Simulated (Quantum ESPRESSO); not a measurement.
# SrO (Fm-3m): modes at Γ and the response to a field, part 3 of 4

Aim: the zone-centre modes of SrO (Fm-3m).

Quantum ESPRESSO 7.5; DFT LDA, scalar-relativistic, plane waves, GBRV ultrasoft pseudopotentials.

So far. Step 6 (Zone-centre analysis): The rule also moves an optical mode by 0.5 cm⁻¹. Step 7 (Modes along a direction of q (1 0 0)): The field moves one mode, from 217 to 473 cm⁻¹; the others stay.

The database entry behind the starting cell differs from later determinations by our own check (about 0.5 % short), so it need not match the best structure at ambient conditions.

## Step 9: Linear response at Γ, volume × 0.94

It starts from a fresh copy of the ground state of step 8.

ph.in

```
phonons
&INPUTPH
  prefix = 'x'
  outdir = './tmp'
  fildyn = 's.dyn'
  tr2_ph = 1.0d-18
  epsil  = .true.
/
0.000000000000 0.000000000000 0.000000000000
```

Run with:

```sh
OMP_NUM_THREADS=1 mpirun -n 4 ph.x -nk 4 -in ph.in > ph.out
```

Output:

```text
[banners, grids, parts of the stress and lines that vanish by symmetry left out]
[banner, memory and clock lines left out]
Program PHONON v.7.5

     ./tmp/x.save/

     IMPORTANT: XC functional enforced from input :
     Exchange-correlation= PZ
                           (   1   1   0   0   0   0   0)
     Any further DFT definition will be discarded
     Please, verify this is what you really want

     G-vector sticks info

     Check: negative core charge=   -0.000001

     negative rho (up, down):  6.512E-02 0.000E+00
     Reading collected, re-writing distributed wavefunctions in ./tmp/

     Number and degeneracy of irreps per q-point
       N         xq(1)         xq(2)         xq(3)   N irreps
       1   0.000000000   0.000000000   0.000000000       2
        3   3

     Calculation of q =    0.0000000   0.0000000   0.0000000

     phonons

     bravais-lattice index     =            2
     lattice parameter (alat)  =       9.3793  a.u.
     unit-cell volume          =     206.2778 (a.u.)^3
     number of atoms/cell      =            2
     number of atomic types    =            2
     kinetic-energy cut-off    =      55.0000  Ry
     charge density cut-off    =     440.0000  Ry
     convergence threshold     =      1.0E-18
     beta                      =       0.7000
     number of iterations used =            4
     Exchange-correlation= PZ
                           (   1   1   0   0   0   0   0)

     celldm(1)=    9.37931  celldm(2)=    0.00000  celldm(3)=    0.00000
     celldm(4)=    0.00000  celldm(5)=    0.00000  celldm(6)=    0.00000

     crystal axes: (cart. coord. in units of alat)
               a(1) = ( -0.5000  0.0000  0.5000 )
               a(2) = (  0.0000  0.5000  0.5000 )
               a(3) = ( -0.5000  0.5000  0.0000 )

     reciprocal axes: (cart. coord. in units 2 pi/alat)
               b(1) = ( -1.0000 -1.0000  1.0000 )
               b(2) = (  1.0000  1.0000  1.0000 )
               b(3) = ( -1.0000  1.0000 -1.0000 )

     Atoms inside the unit cell:

     Cartesian axes

     site n.  atom      mass           positions (alat units)
        1  Sr     87.6200   tau(    1) = (   -0.50000    0.50000    0.50000  )
        2  O      15.9990   tau(    2) = (    0.00000    0.00000    0.00000  )

     Computing dynamical matrix for
                    q = (   0.0000000   0.0000000   0.0000000 )

     49 Sym.Ops. (with q -> -q+G )

     G cutoff =  980.4707  (  32311 G-vectors)     FFT grid: ( 45, 45, 45)
     G cutoff =  490.2353  (  11311 G-vectors)  smooth grid: ( 32, 32, 32)
     number of k points=    29
                       cart. coord. in units 2pi/alat
        k(    1) = (   0.0000000   0.0000000   0.0000000), wk =   0.0039062
        k(    2) = (  -0.1250000   0.1250000  -0.1250000), wk =   0.0312500
        k(    3) = (  -0.2500000   0.2500000  -0.2500000), wk =   0.0312500
        [... further k-points left out ...]

     PseudoPot. # 1 for Sr read from file:
     ./pseudo/Sr.upf
     Pseudo is Ultrasoft + core correction, Zval = 10.0
     Using radial grid of  883 points,  6 beta functions with:
                l(1) =   0
                l(2) =   0
                l(3) =   1
                l(4) =   1
                l(5) =   2
                l(6) =   2
     Q(r) pseudized with  6 coefficients,  rinner =    1.400   1.400   1.400
                                                       1.400   1.400

     PseudoPot. # 2 for O  read from file:
     ./pseudo/O.upf
     Pseudo is Ultrasoft + core correction, Zval =  6.0
     Using radial grid of  737 points,  5 beta functions with:
                l(1) =   0
                l(2) =   0
                l(3) =   1
                l(4) =   1
                l(5) =   2
     Q(r) pseudized with  8 coefficients,  rinner =    0.900   0.900   0.900
                                                       0.900   0.900

     Mode symmetry, O_h (m-3m)  point group:

     Electric field:
     Dielectric constant
     Born effective charges as d Force / d E

     Atomic displacements:
     There are    2 irreducible representations

     Representation     1      3 modes -  To be done

     Representation     2      3 modes -  To be done

     Alpha used in Ewald sum =   2.8000

     negative rho (up, down):  6.512E-02 0.000E+00

     Electric Fields Calculation

      iter #   1   av.it.:   5.7
      thresh= 1.000E-02 alpha_mix =  0.700 |ddv_scf|^2 =  1.648E-08

      iter #   2   av.it.:  11.7
      thresh= 1.284E-05 alpha_mix =  0.700 |ddv_scf|^2 =  6.416E-10

      iter #   3   av.it.:  11.7
      thresh= 2.533E-06 alpha_mix =  0.700 |ddv_scf|^2 =  1.740E-11

      iter #   4   av.it.:  11.8
      thresh= 4.171E-07 alpha_mix =  0.700 |ddv_scf|^2 =  6.500E-13

      iter #   5   av.it.:  11.4
      thresh= 8.062E-08 alpha_mix =  0.700 |ddv_scf|^2 =  1.207E-14

      iter #   6   av.it.:  11.4
      thresh= 1.099E-08 alpha_mix =  0.700 |ddv_scf|^2 =  2.784E-17

      iter #   7   av.it.:  11.7
      thresh= 5.277E-10 alpha_mix =  0.700 |ddv_scf|^2 =  1.364E-18

      iter #   8   av.it.:  12.0
      thresh= 1.168E-10 alpha_mix =  0.700 |ddv_scf|^2 =  1.268E-21

     End of electric fields calculation

          Dielectric constant in cartesian axis

          (       3.919982057      -0.000000000       0.000000000 )
          (      -0.000000000       3.919982057       0.000000000 )
          (       0.000000000       0.000000000       3.919982057 )

          Effective charges (d Force / dE) in cartesian axis without acoustic sum rule applied (asr)

           atom    1  Sr    Mean Z*:        2.51788
      Ex  (        2.51788        0.00000        0.00000 )
      Ey  (        0.00000        2.51788       -0.00000 )
      Ez  (        0.00000       -0.00000        2.51788 )
           atom    2  O     Mean Z*:       -2.51784
      Ex  (       -2.51784        0.00000        0.00000 )
      Ey  (        0.00000       -2.51784        0.00000 )
      Ez  (        0.00000       -0.00000       -2.51784 )

          Effective charges Sum: Mean:        0.00004
              0.00004        0.00000        0.00000
              0.00000        0.00004       -0.00000
              0.00000       -0.00000        0.00004

          Effective charges (d Force / dE) in cartesian axis with asr applied:
           atom    1  Sr    Mean Z*:        2.51786
      E*x (        2.51786        0.00000        0.00000 )
      E*y (        0.00000        2.51786       -0.00000 )
      E*z (        0.00000       -0.00000        2.51786 )
           atom    2  O     Mean Z*:       -2.51786
      E*x (       -2.51786       -0.00000       -0.00000 )
      E*y (       -0.00000       -2.51786        0.00000 )
      E*z (       -0.00000        0.00000       -2.51786 )

     Representation #   1 modes #   1   2   3

     Self-consistent Calculation

      iter #   1   av.it.:   6.2
      thresh= 1.000E-02 alpha_mix =  0.700 |ddv_scf|^2 =  5.268E-07

      iter #   2   av.it.:  11.9
      thresh= 7.258E-05 alpha_mix =  0.700 |ddv_scf|^2 =  1.079E-08

      iter #   3   av.it.:  12.1
      thresh= 1.039E-05 alpha_mix =  0.700 |ddv_scf|^2 =  1.238E-10

      iter #   4   av.it.:  12.0
      thresh= 1.112E-06 alpha_mix =  0.700 |ddv_scf|^2 =  4.832E-13

      iter #   5   av.it.:  12.2
      thresh= 6.951E-08 alpha_mix =  0.700 |ddv_scf|^2 =  1.321E-15

      iter #   6   av.it.:  12.1
      thresh= 3.635E-09 alpha_mix =  0.700 |ddv_scf|^2 =  2.834E-17

      iter #   7   av.it.:  12.3
      thresh= 5.323E-10 alpha_mix =  0.700 |ddv_scf|^2 =  1.462E-19

     End of self-consistent calculation

     Convergence has been achieved

     Representation #   2 modes #   4   5   6

     Self-consistent Calculation

      iter #   1   av.it.:   7.0
      thresh= 1.000E-02 alpha_mix =  0.700 |ddv_scf|^2 =  3.766E-07

      iter #   2   av.it.:  12.1
      thresh= 6.137E-05 alpha_mix =  0.700 |ddv_scf|^2 =  2.080E-08

      iter #   3   av.it.:  12.1
      thresh= 1.442E-05 alpha_mix =  0.700 |ddv_scf|^2 =  3.499E-10

      iter #   4   av.it.:  12.1
      thresh= 1.871E-06 alpha_mix =  0.700 |ddv_scf|^2 =  7.539E-13

      iter #   5   av.it.:  12.0
      thresh= 8.683E-08 alpha_mix =  0.700 |ddv_scf|^2 =  2.250E-14

      iter #   6   av.it.:  12.0
      thresh= 1.500E-08 alpha_mix =  0.700 |ddv_scf|^2 =  9.006E-17

      iter #   7   av.it.:  12.3
      thresh= 9.490E-10 alpha_mix =  0.700 |ddv_scf|^2 =  2.483E-18

      iter #   8   av.it.:  12.4
      thresh= 1.576E-10 alpha_mix =  0.700 |ddv_scf|^2 =  1.929E-20

     End of self-consistent calculation

     Convergence has been achieved

     Number of q in the star =    1
     List of q in the star:
          1   0.000000000   0.000000000   0.000000000

          Dielectric constant in cartesian axis

          (       3.919982057      -0.000000000       0.000000000 )
          (      -0.000000000       3.919982057       0.000000000 )
          (       0.000000000       0.000000000       3.919982057 )

          Effective charges (d Force / dE) in cartesian axis without acoustic sum rule applied (asr)

           atom    1  Sr    Mean Z*:        2.51788
      Ex  (        2.51788        0.00000        0.00000 )
      Ey  (        0.00000        2.51788       -0.00000 )
      Ez  (        0.00000       -0.00000        2.51788 )
           atom    2  O     Mean Z*:       -2.51784
      Ex  (       -2.51784        0.00000        0.00000 )
      Ey  (        0.00000       -2.51784        0.00000 )
      Ez  (        0.00000       -0.00000       -2.51784 )

          Effective charges Sum: Mean:        0.00004
              0.00004        0.00000        0.00000
              0.00000        0.00004       -0.00000
              0.00000       -0.00000        0.00004

          Effective charges (d Force / dE) in cartesian axis with asr applied:
           atom    1  Sr    Mean Z*:        2.51786
      E*x (        2.51786        0.00000        0.00000 )
      E*y (        0.00000        2.51786       -0.00000 )
      E*z (        0.00000       -0.00000        2.51786 )
           atom    2  O     Mean Z*:       -2.51786
      E*x (       -2.51786       -0.00000       -0.00000 )
      E*y (       -0.00000       -2.51786        0.00000 )
      E*z (       -0.00000        0.00000       -2.51786 )

     Diagonalizing the dynamical matrix

     q = (    0.000000000   0.000000000   0.000000000 )

 **************************************************************************
     freq (    1) =      -0.214875 [THz] =      -7.167450 [cm-1]
     freq (    2) =      -0.214875 [THz] =      -7.167450 [cm-1]
     freq (    3) =      -0.214875 [THz] =      -7.167450 [cm-1]
     freq (    4) =       7.606062 [THz] =     253.710919 [cm-1]
     freq (    5) =       7.606062 [THz] =     253.710919 [cm-1]
     freq (    6) =       7.606062 [THz] =     253.710919 [cm-1]
 **************************************************************************

     Mode symmetry, O_h (m-3m)  point group:

     freq (   1-   3) =         -7.2  [cm-1]   --> T_1u G_15  G_4- I
     freq (   4-   6) =        253.7  [cm-1]   --> T_1u G_15  G_4- I
```

It took 80 s on 4 MPI ranks of Intel Xeon Platinum 8488C (Sapphire Rapids), shared host; 5.3 min of CPU time.

Numbers from this step:

- miss of the charge sum rule: 4.00e-5 e
- largest acoustic frequency at the zone centre before the sum rule: -7.17 cm⁻¹
- highest optical zone-centre mode (no LO-TO term): 253.7 cm⁻¹
- lowest optical zone-centre mode: 253.7 cm⁻¹
- mean high-frequency dielectric constant: 3.92
- largest Born charge in size (third of the trace): 2.518 e

Born charge (rows field, columns displacement), before the sum rule (e), principal values of the symmetric part by kind of site:

```
atom  atoms with these values    low  middle   high   mean
 Sr1                        1   2.52    2.52   2.52   2.52
  O2                        1  -2.52   -2.52  -2.52  -2.52
```

In full for O2:

```
-2.52  0.00  0.00
 0.00 -2.52  0.00
 0.00  0.00 -2.52
```

High-frequency dielectric tensor:

```
3.92 0.00 0.00
0.00 3.92 0.00
0.00 0.00 3.92
```

The highest optical mode without the LO-TO term lies at 253.7 cm⁻¹.

## Step 10: Self-consistent run for the response, volume × 0.97

scf.in

```
&CONTROL
  calculation = 'scf'
  prefix      = 'x'
  outdir      = './tmp'
  pseudo_dir  = './pseudo'
  tprnfor     = .true.
  tstress     = .true.
/
&SYSTEM
  ibrav       = 2
  celldm(1)   = 9.47804565
  nat         = 2
  ntyp        = 2
  ecutwfc     = 55.0
  ecutrho     = 440.0
  occupations = 'fixed'
  nbnd        = 10
/
&ELECTRONS
  conv_thr         = 1.0d-12
  mixing_beta      = 0.7
  electron_maxstep = 100
/
ATOMIC_SPECIES
 Sr     87.6200  Sr.upf
 O      15.9990  O.upf
ATOMIC_POSITIONS crystal
 Sr     0.500000000   0.500000000   0.500000000
 O      0.000000000   0.000000000   0.000000000
K_POINTS automatic
 8 8 8 0 0 0
```

Run with:

```sh
OMP_NUM_THREADS=1 mpirun -n 4 pw.x -nk 4 -in scf.in > scf.out
```

Output:

```text
[banners, grids, parts of the stress and lines that vanish by symmetry left out]
[banner, memory and clock lines left out]
Program PWSCF v.7.5

[...]
kinetic-energy cutoff     =      55.0000  Ry
     charge density cutoff     =     440.0000  Ry
     scf convergence threshold =      1.0E-12
[...]
Exchange-correlation= SLA  PZ   NOGX NOGC
                           (   1   1   0   0   0   0   0)
[...]
48 Sym. Ops., with inversion, found
[...]
number of k points=    29
[...]
End of self-consistent calculation
[...]
highest occupied, lowest unoccupied level (ev):     8.4959   11.5967
!    total energy              =    -102.77484144 Ry
[...]
convergence has been achieved in  21 iterations
[...]
atom    1 type  1   force =     0.00000000    0.00000000    0.00000000
     atom    2 type  2   force =     0.00000000    0.00000000   -0.00000000
     Total force =     0.000000     Total SCF correction =     0.000000
[...]
total   stress  (Ry/bohr**3)                   (kbar)     P=       33.10
[...]
XML data file, charge density, pseudopotentials, collected wavefunctions
```

Wall time 11 s (4 MPI ranks); 39 s of CPU time.

Read from the output:

```
volume per atom   : 15.77 Å³
pressure          : 3.31 GPa
gap on the k-mesh : 3.101 eV
```

## Step 11: Zone-centre response, volume × 0.97

It starts from a fresh copy of the ground state of step 10.

ph.in is that of step 9.

Run with:

```sh
OMP_NUM_THREADS=1 mpirun -n 4 ph.x -nk 4 -in ph.in > ph.out
```

Output:

```text
[banners, grids, parts of the stress and lines that vanish by symmetry left out]
[banner, memory and clock lines left out]
Program PHONON v.7.5

[...]
Exchange-correlation= PZ
                           (   1   1   0   0   0   0   0)
[...]
kinetic-energy cut-off    =      55.0000  Ry
     charge density cut-off    =     440.0000  Ry
     convergence threshold     =      1.0E-18
[...]
Exchange-correlation= PZ
                           (   1   1   0   0   0   0   0)
[...]
q = (   0.0000000   0.0000000   0.0000000 )
     49 Sym.Ops. (with q -> -q+G )
     G cutoff = 1001.2223  (  33223 G-vectors)     FFT grid: ( 45, 45, 45)
     G cutoff =  500.6112  (  11791 G-vectors)  smooth grid: ( 32, 32, 32)
     number of k points=    29
[...]
Mode symmetry, O_h (m-3m)  point group:
[...]
Dielectric constant
[...]
End of electric fields calculation
          Dielectric constant in cartesian axis
[...]
Ey  (       -0.00000        2.49387        0.00000 )
      Ez  (       -0.00000        0.00000        2.49387 )
           atom    2  O     Mean Z*:       -2.49378
      Ex  (       -2.49378        0.00000        0.00000 )
      Ey  (        0.00000       -2.49378       -0.00000 )
      Ez  (        0.00000       -0.00000       -2.49378 )
          Effective charges Sum: Mean:        0.00009
[...]
Effective charges (d Force / dE) in cartesian axis with asr applied:
           atom    1  Sr    Mean Z*:        2.49383
[...]
atom    2  O     Mean Z*:       -2.49383
[...]
q = (    0.000000000   0.000000000   0.000000000 )
[...]
freq (    1) =      -0.211617 [THz] =      -7.058793 [cm-1]
     freq (    2) =      -0.211617 [THz] =      -7.058793 [cm-1]
     freq (    3) =      -0.211617 [THz] =      -7.058793 [cm-1]
     freq (    4) =       7.048149 [THz] =     235.100944 [cm-1]
     freq (    5) =       7.048149 [THz] =     235.100944 [cm-1]
     freq (    6) =       7.048149 [THz] =     235.100944 [cm-1]
[...]
Mode symmetry, O_h (m-3m)  point group:
     freq (   1-   3) =         -7.1  [cm-1]   --> T_1u G_15  G_4- I
     freq (   4-   6) =        235.1  [cm-1]   --> T_1u G_15  G_4- I
```

It took 82 s on 4 MPI ranks; 5.4 min of CPU time.

Read from the output:

```
miss of the charge sum rule                                       : 9.00e-5 e
largest acoustic frequency at the zone centre before the sum rule : -7.06 cm⁻¹
highest optical zone-centre mode (no LO-TO term)                  : 235.1 cm⁻¹
lowest optical zone-centre mode                                   : 235.1 cm⁻¹
mean high-frequency dielectric constant                           : 3.894
largest Born charge in size (third of the trace)                  : 2.494 e
```

Born charge (rows field, columns displacement), before the sum rule (e), principal values of the symmetric part by kind of site:

```
atom  atoms with these values    low  middle   high   mean
 Sr1                        1   2.49    2.49   2.49   2.49
  O2                        1  -2.49   -2.49  -2.49  -2.49
```

In full for Sr1:

```
2.49 0.00 0.00
0.00 2.49 0.00
0.00 0.00 2.49
```

The highest optical mode without the LO-TO term lies at 235.1 cm⁻¹, -18.6 from the run before.

## Step 12: Self-consistent run for the response, volume × 1.03

Changes to scf.in since step 10:

```diff
@@ -10,3 +10,3 @@
   ibrav       = 2
-  celldm(1)   = 9.47804565
+  celldm(1)   = 9.66957292
   nat         = 2
```

Run with:

```sh
OMP_NUM_THREADS=1 mpirun -n 4 pw.x -nk 4 -in scf.in > scf.out
```

Output:

```text
[banners, grids, parts of the stress and lines that vanish by symmetry left out]
[banner, memory and clock lines left out]
Program PWSCF v.7.5

[...]
kinetic-energy cutoff     =      55.0000  Ry
     charge density cutoff     =     440.0000  Ry
     scf convergence threshold =      1.0E-12
[...]
Exchange-correlation= SLA  PZ   NOGX NOGC
                           (   1   1   0   0   0   0   0)
[...]
48 Sym. Ops., with inversion, found
[...]
number of k points=    29
[...]
End of self-consistent calculation
[...]
highest occupied, lowest unoccupied level (ev):     7.7950   10.9472
!    total energy              =    -102.77493821 Ry
[...]
convergence has been achieved in  18 iterations
[...]
atom    1 type  1   force =     0.00000000    0.00000000   -0.00000000
     atom    2 type  2   force =     0.00000000    0.00000000    0.00000000
     Total force =     0.000000     Total SCF correction =     0.000000
[...]
total   stress  (Ry/bohr**3)                   (kbar)     P=      -29.86
[...]
XML data file, charge density, pseudopotentials, collected wavefunctions
```

Elapsed: 9.8 s, on 4 MPI ranks; 35 s of CPU time.

This step gave:

| Item | Value |
| --- | --- |
| volume per atom | 16.75 Å³ |
| pressure | -2.986 GPa |
| gap on the k-mesh | 3.152 eV |

(Continued in part 4 of 4.)

[Host names and launcher messages were left out of these logs when they were recorded.]

[Logs are printed without paths, hosts, clocks, repeated set-up lines and the standing remarks that a program may print on its own settings, such as how far it seeks lower states.]

[Hosts, paths, dates, database ids (printed as entryN), source tags and the programs' standing remarks are cut or masked in the printed files.]
